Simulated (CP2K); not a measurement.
Settings test, CP2K on MgO

Simulated with CP2K 2026.2. This is a test of settings. The cell was built from a prototype and was relaxed with r2SCAN in plane waves (unnamed code). Not every such cell is a known phase. All runs are without spin polarisation.

Space group Fm-3m (No. 225), cubic; conventional cell a = 4.204 Å, 9.29 Å³ an atom. Mg has 6 O at 2.10 Å; O has 6 Mg at 2.10 Å.

The base run uses PBE in the SZV-MOLOPT-SR basis.

```
&GLOBAL
 PROJECT run
 RUN_TYPE ENERGY_FORCE
 PRINT_LEVEL LOW
&END GLOBAL
&FORCE_EVAL
 METHOD QS
 STRESS_TENSOR ANALYTICAL
 &DFT
  BASIS_SET_FILE_NAME BASIS_MOLOPT
  POTENTIAL_FILE_NAME GTH_POTENTIALS
  &QS
   EXTRAPOLATION USE_GUESS
  &END QS
  &MGRID
   CUTOFF 700
   REL_CUTOFF 50
  &END MGRID
  &XC
   &XC_FUNCTIONAL PBE
   &END XC_FUNCTIONAL
  &END XC
  &KPOINTS
   SCHEME MONKHORST-PACK 5 5 5
   SYMMETRY F
   FULL_GRID F
  &END KPOINTS
  &SCF
   ADDED_MOS 8
   EPS_SCF 1e-6
   MAX_SCF 80
   &DIAGONALIZATION
   &END DIAGONALIZATION
   &MIXING
    METHOD BROYDEN_MIXING
    ALPHA 0.3
   &END MIXING
   &SMEAR
    METHOD FERMI_DIRAC
    ELECTRONIC_TEMPERATURE [K] 232
   &END SMEAR
   &PRINT
    &ITERATION_INFO
    &END ITERATION_INFO
   &END PRINT
  &END SCF
  &PRINT
   &BAND_STRUCTURE
    FILE_NAME bands.bs
    ADDED_MOS 6
    &KPOINT_SET
     UNITS B_VECTOR
     SPECIAL_POINT 0.00000000 0.00000000 0.00000000
     NPOINTS 0
    &END KPOINT_SET
    &KPOINT_SET
     UNITS B_VECTOR
     SPECIAL_POINT 0.50000000 0.00000000 0.50000000
     NPOINTS 0
    &END KPOINT_SET
    &KPOINT_SET
     UNITS B_VECTOR
     SPECIAL_POINT 0.62500000 0.25000000 0.62500000
     NPOINTS 0
    &END KPOINT_SET
    &KPOINT_SET
     UNITS B_VECTOR
     SPECIAL_POINT 0.37500000 0.37500000 0.75000000
     NPOINTS 0
    &END KPOINT_SET
    &KPOINT_SET
     UNITS B_VECTOR
     SPECIAL_POINT 0.50000000 0.50000000 0.50000000
     NPOINTS 0
    &END KPOINT_SET
    &KPOINT_SET
     UNITS B_VECTOR
     SPECIAL_POINT 0.50000000 0.25000000 0.75000000
     NPOINTS 0
    &END KPOINT_SET
   &END BAND_STRUCTURE
  &END PRINT
 &END DFT
 &SUBSYS
  &CELL
   A 2.97291367 0.00000000 0.00000000
   B 1.48645683 2.57461876 0.00000000
   C 1.48645683 0.85820625 2.42737385
  &END CELL
  &COORD
   SCALED
   Mg -0.00000000 0.00000000 0.00000000
   O 0.50000000 0.50000000 0.50000000
  &END COORD
  &KIND Mg
   BASIS_SET SZV-MOLOPT-SR-GTH
   POTENTIAL GTH-PBE
  &END KIND
  &KIND O
   BASIS_SET SZV-MOLOPT-SR-GTH
   POTENTIAL GTH-PBE
  &END KIND
 &END SUBSYS
 &PRINT
  &STRESS_TENSOR
  &END STRESS_TENSOR
  &FORCES
  &END FORCES
 &END PRINT
&END FORCE_EVAL
```

Command: `cp2k.psmp -i run.inp`. It took 8.1 s on 2 threads of AMD EPYC 7R43 64-Core Processor (Zen 3), with other jobs on the host, peak memory 0.26 GiB.

It converged with a gap of 2.14 eV and a pressure of 21.82 GPa (positive in compression). Pressures on CP2K's grid carry noise of some tenths of a GPa.

Each further run moved one setting: CUTOFF (density grid cutoff in Ry); XC_FUNCTIONAL (functional, with the PBE potentials kept); KPOINTS (Monkhorst-Pack mesh); ALPHA (mixing weight). Changes are from the base run, which isn't itself converged in every setting; energies of another Hamiltonian, functional, basis or charge aren't compared, and those at a high electronic temperature are mostly its entropy term. CP2K's gap is over the listed points.

```csv
setting,how it ended,gap change (eV),energy change (meV/atom),pressure change (GPa),time (s)
CUTOFF = 200,converged,-0.06,1664.2,-112.75,5.9
XC_FUNCTIONAL = BP,converged,0.08,–,0.77,7.6
KPOINTS = 4x4x4,converged,0.00,-2.1,0.20,7.1
KPOINTS = 7x7x7,converged,0.00,-0.8,0.14,9.4
CUTOFF = 280,converged,-0.03,59.6,-14.01,6.5
ALPHA = 1.5 (poor on purpose),converged,0.00,0.0,0.00,7.9
```

ALPHA = 1.5 changes nothing that matters here.
